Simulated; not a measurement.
Theory: DFT PBE, scalar-relativistic, plane waves, PAW. All cells share a 420 eV cutoff and Γ-centred k meshes spaced at most about 0.3 Å⁻¹ (about 0.25 or finer for metals, 2π included). No spin polarisation in the final relaxations.

Each of these unrelaxed guesses is relaxed in cell and atoms within its symmetry. A guess keeps its type if space group and coordination stay and the shape of the cell changes little (axis ratios within about 15 %, angles within 6°); the volume may change.

1. CsReAs4

```
CELL_PARAMETERS angstrom
6.36312 0.00000 0.00000
-3.18156 5.51062 0.00000
0.00000 0.00000 4.79684
ATOMIC_POSITIONS crystal
Cs 0.00000 0.00000 0.00000
Re 0.33333 0.66667 0.00000
As 0.66667 0.33333 0.00000
As 0.01017 0.50508 0.50000
As 0.49492 0.50508 0.50000
As 0.49492 0.98984 0.50000
```

2. SbSeBr3

```
CELL_PARAMETERS angstrom
-3.35236 3.35236 3.47799
3.35236 -3.35236 3.47799
3.35236 3.35236 -3.47799
ATOMIC_POSITIONS crystal
Sb 0.75000 0.25000 0.50000
Se 0.00000 0.00000 0.00000
Br 0.25000 0.75000 0.50000
Br 0.32333 0.32333 0.00000
Br 0.67667 0.67667 0.00000
```

3. AlGa3Sb4

```
CELL_PARAMETERS angstrom
5.76549 0.00000 0.00000
0.00000 5.76549 0.00000
0.00000 0.00000 5.76549
ATOMIC_POSITIONS crystal
Al 0.00000 0.00000 0.00000
Ga 0.50000 0.00000 0.50000
Ga 0.50000 0.50000 0.00000
Ga 0.00000 0.50000 0.50000
Sb 0.75000 0.25000 0.25000
Sb 0.75000 0.75000 0.75000
Sb 0.25000 0.25000 0.75000
Sb 0.25000 0.75000 0.25000
```

4. HfZrSe4

```
CELL_PARAMETERS angstrom
4.15263 0.00000 0.00000
-2.07632 3.59629 0.00000
0.00000 0.00000 9.11009
ATOMIC_POSITIONS crystal
Zr 0.00000 0.00000 0.50000
Hf 0.00000 0.00000 0.00000
Se 0.33333 0.66667 0.76643
Se 0.33333 0.66667 0.23357
Se 0.66667 0.33333 0.76643
Se 0.66667 0.33333 0.23357
```

5. SiB2

```
CELL_PARAMETERS angstrom
3.11923 0.00000 0.00000
-1.55962 2.70133 0.00000
0.00000 0.00000 7.49953
ATOMIC_POSITIONS crystal
Si 0.00000 0.00000 0.00000
Si 0.00000 0.00000 0.50000
B 0.33333 0.66667 0.25000
B 0.66667 0.33333 0.75000
B 0.00000 0.00000 0.25000
B 0.00000 0.00000 0.75000
```

6. La4TaO

```
CELL_PARAMETERS angstrom
0.00000 4.18177 4.18177
4.18177 0.00000 4.18177
4.18177 4.18177 0.00000
ATOMIC_POSITIONS crystal
La 0.62501 0.62501 0.62501
La 0.62501 0.12498 0.62501
La 0.12498 0.62501 0.62501
La 0.62501 0.62501 0.12498
Ta 0.25000 0.25000 0.25000
O 0.00000 0.00000 0.00000
```

Question: Which guesses survive the relaxation?

Answer: Guesses 3, 5 and 6 keep their type.

```csv
guess,kept,start group,end group,V start (Å³/atom),V end,"b/a and c/a, end over start",nearest neighbours start,nearest neighbours end
1,no,P-6m2,P-6m2,28.0,24.7,"1.00, 0.60","As 6/8, Cs 18, Re 6","As 4/6, Cs 2, Re 6"
2,no,I-4m2,I-4m2,31.3,31.2,"1.00, 1.36","Br 2/10, Sb 10, Se 2","Br 1/4, Sb 4, Se 2"
3,yes,P-43m,P-43m,24.0,30.0,"1.00, 1.00","Al 4, Ga 4, Sb 4","Al 4, Ga 4, Sb 4"
4,no,P6/mmm,P6/mmm,22.7,20.4,"1.00, 0.60","Hf 12, Se 3, Zr 12","Hf 14, Se 5, Zr 14"
5,yes,P6_3/mmc,P6_3/mmc,10.5,10.2,"1.00, 1.10","B 3/5, Si 2","B 3/5, Si 2"
6,yes,F-43m,F-43m,24.4,28.1,"1.00, 1.00","La 6, O 16, Ta 16","La 6, O 16, Ta 16"
```

Neighbours count within 15 % of an atom's shortest distance; end groups are read at 0.02 Å (0.05 Å in metals).

Spin–orbit coupling, which can matter for Hf, Re, Sb and Ta, is left out. A magnetic state wasn't ruled out in cells without spin, among them SbSeBr3 I-4m2. Cells relaxed within their symmetry can be saddle points.

In counts of neighbours, a slash parts the counts of unlike sites.

Cost: 5 of the runs behind this (PBE cell relaxation; inputs of 5 to 8 atoms) took 27 s to 4.2 min of wall time each (median 70 s), on one thread of Arm Neoverse V2 or Intel Xeon 6975P-C (Granite Rapids). Launch command: `dft run input.yaml --threads 1 --pin off --max-ram 2560MiB --backend cpu --events-out ev --progress --plain --runs-dir out`. The hosts were shared, and the program was a development build.
